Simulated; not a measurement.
System: YbS (rock salt type, first atom moved by 0.06 Å along [111]), 2 atoms in the cell.

```yaml
crystal:
  lattice:
    - [0.00000, 2.84000, 2.84000]
    - [2.84000, 0.00000, 2.84000]
    - [2.84000, 2.84000, 0.00000]
  atoms:
    - { symbol: Yb, position: [0.00610, 0.00610, 0.00610] }
    - { symbol: S, position: [0.50000, 0.50000, 0.50000] }
```
Lattice in Å, positions in fractions of it.

Code and potentials: built-in PAW hard set, 700 eV. Settings: k-mesh 4×4×4 Γ-centred; Fermi–Dirac smearing of 0.05 eV; no spin polarisation; no spin–orbit coupling. For HSE06: exchange singularity: Wigner-Seitz. For PBE0: exchange singularity: Wigner-Seitz.

One run gave:

```
Pressure        : 1.28 GPa
Gap on the mesh : 1.70 eV
```

| atom | Fx (eV/Å) | Fy (eV/Å) | Fz (eV/Å) |
| --- | --- | --- | --- |
| Yb1 | -0.118 | -0.118 | -0.118 |
| S2 | 0.118 | 0.118 | 0.118 |

Q: Which level of theory was it?
A. PBE0
B. PBE
C. HSE06

A: A. All runs:

```
level  pressure (GPa)  gap (eV)  rms force (eV/Å)
  PBE           -2.66      0.00             0.217
HSE06            1.29      0.99             0.202
 PBE0            1.28      1.70             0.204
```

The stress includes the program's correction for the finite plane-wave basis.

The k-mesh is coarse, so these values belong to this mesh and can lie far from the converged ones. A gap read on the mesh is an upper bound of this method's gap, since the mesh can miss a band edge. Spin–orbit coupling is left out; with heavy elements it can shift the gap and split levels by tenths of an eV. Potentials made with PBE were used with another functional (at least in: built-in PAW hard set, 700 eV (HSE06); built-in PAW hard set, 700 eV (PBE0)). The real crystal is a semiconductor; semilocal functionals such as PBE can close its gap, a known failure.

One of the runs behind this (2 atoms in its input), took 3 s (wall time) on one thread (processor not recorded). The command was `dft run input.yaml --threads 1`. The host was shared with other jobs. The program was a development build.
